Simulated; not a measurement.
Calculated ¹⁷O NMR of the central transition for WO3

Cell: an entry of the Crystallography Open Database (COD), ions relaxed with PBE at fixed cell.

Space group P2_1/c (No. 14); a = 5.2610, b = 5.1280, c = 7.6500 Å, β = 92.05°.

```csv
site,Wyckoff,site symmetry,x,y,z
W,4e,1,0.2550,0.2630,0.2863
O5,4e,1,0.9584,0.0443,0.2083
O9,4e,1,0.4494,0.9542,0.2084
O13,4e,1,0.2519,0.3343,0.0077
```

One atom of each set is listed.

The numbers come from a DFT calculation (r2SCAN, plane waves and PAW, scalar-relativistic, 500 eV cutoff, Γ-centred 4×4×3 k-points, Fermi–Dirac smearing 0.02 eV).

¹⁷O has I = 5/2 and Q = -25.58 mb (Pyykkö 2018); at 14.1 T its Larmor frequency is ν₀ = 81.4 MHz. Only the quadrupole interaction is simulated: positions count from each site's isotropic chemical shift, and J coupling is left out, as are shift anisotropy and dipolar coupling, which fast spinning averages.

**Question.** What does the ¹⁷O spectrum (fast magic-angle spinning) show for each site?

**Answer.** 

```tsv
site	first shell	C_Q (MHz)	η	P_Q (MHz)	δ_QIS (ppm)	breadth (kHz)
O5	2 W at 1.83–2.00 Å, angle 156°	-2.53	0.40	2.60	-6.11	1.15
O9	2 W at 1.84–1.99 Å, angle 150°	-2.81	0.11	2.82	-7.20	1.30
O13	2 W at 1.77–2.16 Å, angle 154°	-1.63	0.17	1.64	-2.43	0.444
```

δ_QIS = −(ν_Q²/30ν₀²)[I(I+1) − 3/4](1 + η²/3) × 10⁶ ppm with ν_Q = 3|C_Q|/[2I(2I−1)]; it falls as 1/B₀² in ppm, and the breadth as 1/B₀ in kHz.

At O5 V_zz points along the shorter of its two bonds, to W (within 9°). At O13 V_zz points along the longer of its two bonds, to W (within 7°).

The largest force is 0.5 eV/Å, so the atoms aren't at the calculated equilibrium and relaxing them would move these values. Without spin–orbit coupling the gradients at and beside W can be off by some per cent, at some sites by more.

Timing: the run behind this (16 atoms in its input) took 56 s of wall time on one thread of Arm Neoverse V2. Launch command: `dft run input.yaml --threads 1 --pin off --max-ram 3072MiB --backend cpu --events-out ev --progress --plain --runs-dir out`. The host was shared, and the program was a development build.
